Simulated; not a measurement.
## ScBi: the change of pressure and energy less free atoms with volume scale

Results calculated with an electronic-structure code, not measured. Periodic Kohn-Sham DFT of a crystal at fixed atoms, scaled to volume_scale times the given cell; pressure positive in compression, energy less spherical unpolarised free atoms, largest_vzz the field gradient of largest size among the nuclei.

The cell before it is scaled or strained (space group Fm-3m, No. 225):
```
ScBi
1.0
      0.0000     3.0154     3.0154
      3.0154     0.0000     3.0154
      3.0154     3.0154     0.0000
Sc Bi
1 1
Direct
  0.00000 0.00000 0.00000
  0.50000 0.50000 0.50000
```

Settings of every row: method all-electron LAPW; functional PBE; relativity scalar; k mesh 10x10x10; filling fermi-dirac; smearing width 0.05 eV; basis error target 0.25 meV/atom; nucleus gaussian.

Atom start moment: 0 on all atoms.

Limits: no spin-orbit coupling on heavy atoms; the cell comes from a prototype or a list of computed structures and needn't be the stable phase.

```csv
row,volume scale,V (Å³/atom),pressure (GPa),energy less free atoms (eV/atom)
1,0.9405,25.787,4.071,-4.8794
2,0.98,26.87,1.225,-4.897
3,1,27.417,?,?
4,1.02,27.966,-1.112,-4.8971
5,1.06,29.063,-3.007,-4.8828
```

Question: what pressure and energy less free atoms should row 3 give?

Worked fit of pressure. Take u = (V_r/V)^(2/3) − 1 with V_r = 27.418 Å³ an atom, which is twice the finite (Eulerian) strain; such expansions in the strain, on which the Birch-Murnaghan equation of state is built, carry the rest volume and the bulk modulus. The shown rows have u = 0.04173, 0.01355, -0.01311, -0.0381. Least squares give pressure = −0.005 + 87.779 × u + 236.59 × u² GPa; a straight line predicts inner rows, each left out in turn, worse (root mean square 0.24 against 0.0067 GPa). The rows lie off it by 0.001, -0.003, 0.003, -0.001. The pressure vanishes at u = 0.0001, or V = 27.42 Å³ an atom, and there the bulk modulus at fixed shape and fractions is B = −V dP/dV = (2/3)(1 + u) dP/du = 58.5 GPa. The withheld row has u = 2e-05, so the fit gives −0.005 + 87.779 × (2e-05) + 236.59 × (2e-05)² = -0.003 GPa.

The calculation gave -0.005 GPa. The fit lies 0.002 GPa (40 % of the value, 0.028 % of the column's range) above it; its largest miss of a shown row is 0.003 GPa.

Worked fit of energy less free atoms. Take u = (V_r/V)^(2/3) − 1 with V_r = 27.418 Å³ an atom, which is twice the finite (Eulerian) strain; such expansions in the strain, on which the Birch-Murnaghan equation of state is built, carry the rest volume and the bulk modulus. The shown rows have u = 0.04173, 0.01355, -0.01311, -0.0381. Least squares give energy less free atoms = −4.89905 + 0.0015 × u + 11.242 × u² eV/atom; a straight line predicts inner rows, each left out in turn, worse (root mean square 0.011 against 8e-05 eV/atom). All shown rows lie on it to the printed digit. Its lowest point lies at u = -0.0001, or V = 27.42 Å³ an atom, and the curvature there gives the bulk modulus at fixed shape and fractions, B = (4/9)(1 + u)² E″(u)/V = 58.4 GPa. The withheld row has u = 2e-05, so the fit gives −4.89905 + 0.0015 × (2e-05) + 11.242 × (2e-05)² = -4.8990 eV/atom.

The calculation gave -4.8991 eV/atom. The fit lies 0.0001 eV/atom (0.51 % of the column's range) above it, one unit of the last digit.

Run times: 5 timed runs behind this (inputs of 2 atoms) needed 11 to 18 s of wall time each (median 14 s), on one thread (processor not recorded). Launch command: `dft run input.yaml --threads 1 --pin off --max-ram 2048MiB --backend cpu --events-out ev --progress --plain --runs-dir out`. The program was a development build.
